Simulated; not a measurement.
Input

```yaml
crystal:
  lattice:
    - [4.5203796332, 0.0, 0.0]
    - [-2.2601898166, 3.9147635971, 0.0]
    - [0.0, 0.0, 5.0453124951]
  atoms:
    - { symbol: Se, position: [0.2189274285, 0.0, 0.3333333333] }
    - { symbol: Se, position: [1.0, 0.2189274285, 0.6666666667] }
    - { symbol: Se, position: [0.7810725715, 0.7810725715, 0.0] }
hamiltonian:
  xc: pbe
  pseudopotentials:
    kind: paw
    paw:
      Se: "pseudopotentials/Se.paw"
basis:
  ecutwfc: 420
  fft_grid_basis: typed
kpoints:
  mp_grid: { grid: [8, 8, 6], shift: [0, 0, 0] }
magnetization:
  spin_polarized: false
scf:
  occupations: { method: cold, width: 1.0 }
  lower_state_search: "off"
output:
  stress: true
  write_density: true
  write_potential: true
  elf: true
  volumetric_format: npy
```

Terminal output

```
band count auto-derived: 32 (N_el = 48.0; filled up to band 24; 29 by the electrons, moments and atoms)
Engine: dft, x86_64-unknown-linux-gnu
Pseudopotentials: kind: paw
Pseudopotential: Se, paw, valence charge 16, recommended cutoff 420 eV (normal) 
Functional definition: PBE
  parameter kappa = 0.804
  parameter beta = 0.06672455060314922
  exchange = pbe_x(kappa = kappa, mu = beta*pi^2/3)
  correlation = pbe_c(beta = beta)
Crystal: 3 atoms, lattice volume = 89.283 Å³
Basis set: ecut = 420 eV, 1787 PW (Γ)
Bands: 32, of which v1, the nominal top of the filled ones, is band 24 counted from 1 (23 counted from 0)
Symmetry: 6 space group operations
Space group: P3121 (ITA 152), of the structure as read, at distance tolerance 4.5e-5 Å
k-points: 50 of 384 (time reversal used)
Non-local potential: Se, projectors of the file, l = 0: 2, l = 1: 2, l = 2: 3, l = 3: 1
PAW form: soft (Blöchl's): semilocal exchange-correlation on the pseudo side does not see the compensation charge
PAW one-centre angular grid: Se, 590 points (default); XC on 64 Gauss nodes
Initial density: superposition of atomic densities (neutral atoms: chi_scale 0, normalization atom), corrected by the library's trained network
Initial wavefunctions: pseudopotential atomic-orbital guess
Functional: x = pbe(κ = 0.804, μ = 0.2195149727645171), c = pbe(β = 0.06672455060314922)
SCF iter   1: F=—  HF=-16406.995057 eV  |F-HF|=—  |Δ(HF+E_count)|=         —  Δρ=1.38e-3  dr2=1.79e-3  ethr=1.77e-3  ⟨swp⟩=5.1  Hψ=6302  notcnv=0
SCF iter   2: F=—  HF=-16406.996164 eV  |F-HF|=—  |Δ(HF+E_count)|=   1.11e-3  S|Δr|=    0.00e0  Δρ=7.96e-4  dr2=8.67e-4  ethr=3.72e-6  ⟨swp⟩=2.0  Hψ=3272  notcnv=0
SCF iter   3: F=—  HF=-16406.995778 eV  |F-HF|=—  |Δ(HF+E_count)|=   3.87e-4  S|Δr|=    0.00e0  Δρ=1.78e-4  dr2=3.57e-5  ethr=1.81e-6  ⟨swp⟩=2.0  Hψ=2750  notcnv=0
SCF iter   4: F=—  HF=-16406.995787 eV  |F-HF|=—  |Δ(HF+E_count)|=   9.47e-6  S|Δr|=    0.00e0  Δρ=3.29e-5  dr2=9.54e-7  ethr=7.43e-8  ⟨swp⟩=2.0  Hψ=1996  notcnv=0
SCF iter   5: F=-16406.995788 eV  HF=-16406.995788 eV  |F-HF|=9.05e-8  |Δ(HF+E_count)|=   2.67e-7  S|Δr|=    0.00e0  Δρ=7.72e-6  dr2=5.32e-8  ethr=2.08e-10  ⟨swp⟩=13.0  Hψ=15038  notcnv=0
SCF 1 converged in 5 iterations: F = -16406.995788 eV  dr2 = 5.32e-8
SCF converged after 5 iterations
Stability not checked: this state was not tested for a lower state beside it, because cold or Methfessel-Paxton smearing, or corrected tetrahedra, fill the levels in a way that the test cannot read (fill_not_monotonic; see scf.lower_state_search)
Free energy (F): -16406.995788 eV
Harris-Foulkes:  -16406.995788 eV  (|F-HF|=9.05e-8)
Internal energy: -16407.485327 eV  (E = F + TS)
E sigma→0 (E₀):  -16407.158967 eV
Entropy (-TS):   0.489539 eV (163.180 meV/atom)
Fermi energy:    5.822334 eV
Step filling:    the computed levels leave a gap of 1.1496 eV = 1.1 smearing widths at the electron count; against every level under it full and every level over it empty, smearing changes F+E_penalty+E_count by +242.228 meV and its σ→0 estimate by +79.048 meV
--- Per-component energies (eV) ---
  E_band       = -1275.121047
  E_kinetic    = 349.594573
  E_local      = -8054.590255  (includes V_loc(G=0)·N_el)
  E_nonlocal   = -1783.130547
  E_hartree    = 3925.785831
  E_xc         = -309.903085
  E_vxc        = -290.745957  (∫ρ·V_xc dr)
  E_paw        = -5736.205220  (= ΣΔE_a)
  E_vpaw       = 652.167044  (= ΣTr[D̂ρ^β])
  E_aug_tail   = -0.001783  (compensation charges beyond the density's cutoff)
  E_ewald      = -4799.034841
  E_smearing   = 0.489539  (= −TS)
  E_closure    = -0.000000  (closes the sum)
  Σ components = -16406.995788   (vs F -16406.995788, Δ=0.00e0)
--- Stress (GPa, compression-positive) ---
       -0.823970       0.000000       0.000000
        0.000000      -0.823970      -0.000000
        0.000000      -0.000000      -0.718855
  P = ⅓ Tr σ = -0.7889 GPa (-7.889 kbar)
--- Band table (eV; the first three rows and the last of 50) ---
  k-point 0: bands = ["-42.4338", "-42.4338", "-42.4006", "-42.3947", "-42.3947", "-42.3531", "-42.2111", "-42.2065", "-42.2065", "-42.1641", "-42.1641", "-42.1608", "-42.1293", "-42.1055", "-42.1055", "-9.6803", "-5.8734", "-5.8734", "1.9605", "1.9605", "2.2613", "3.8468", "3.8468", "5.3798", "7.6184", "7.6184", "7.9765", "11.5801", "12.3610", "12.3610", "14.1610", "14.4477"]
  k-point 1: bands = ["-42.4428", "-42.4234", "-42.4012", "-42.3979", "-42.3899", "-42.3558", "-42.2109", "-42.2079", "-42.2052", "-42.1649", "-42.1632", "-42.1609", "-42.1280", "-42.1095", "-42.1026", "-9.5568", "-6.8772", "-4.9162", "1.6039", "2.1886", "2.3137", "3.9021", "4.0843", "5.1838", "7.4262", "7.4486", "7.7455", "12.1799", "12.5364", "12.8484", "13.3362", "13.9464"]
  k-point 2: bands = ["-42.4487", "-42.4138", "-42.4032", "-42.3997", "-42.3827", "-42.3632", "-42.2106", "-42.2090", "-42.2043", "-42.1656", "-42.1623", "-42.1612", "-42.1244", "-42.1143", "-42.1008", "-9.1912", "-7.8116", "-4.1778", "1.2107", "2.3581", "2.4227", "4.1082", "4.5086", "4.7537", "7.1225", "7.1580", "7.3386", "12.4342", "12.9784", "13.4636", "13.4960", "13.9648"]
  k-point 49: bands = ["-42.4508", "-42.4070", "-42.4070", "-42.4003", "-42.3732", "-42.3731", "-42.2100", "-42.2100", "-42.2039", "-42.1660", "-42.1616", "-42.1615", "-42.1201", "-42.1200", "-42.0994", "-8.3218", "-8.2804", "-4.7240", "0.3348", "1.2340", "1.2900", "4.7948", "5.1496", "5.5894", "6.8325", "8.3615", "8.4852", "12.2808", "13.5236", "14.2557", "14.4901", "15.9350"]
```

Launched by

```sh
dft run input.yaml --threads 1 --pin off --max-ram 3584MiB --backend cpu --events-out ev --progress --plain --runs-dir out
```

On 1 thread of Intel(R) Xeon(R) Platinum 8259CL CPU @ 2.50GHz (Skylake/Cascade Lake) (shared host) this took about 20 s of wall time and 20 s of CPU time.
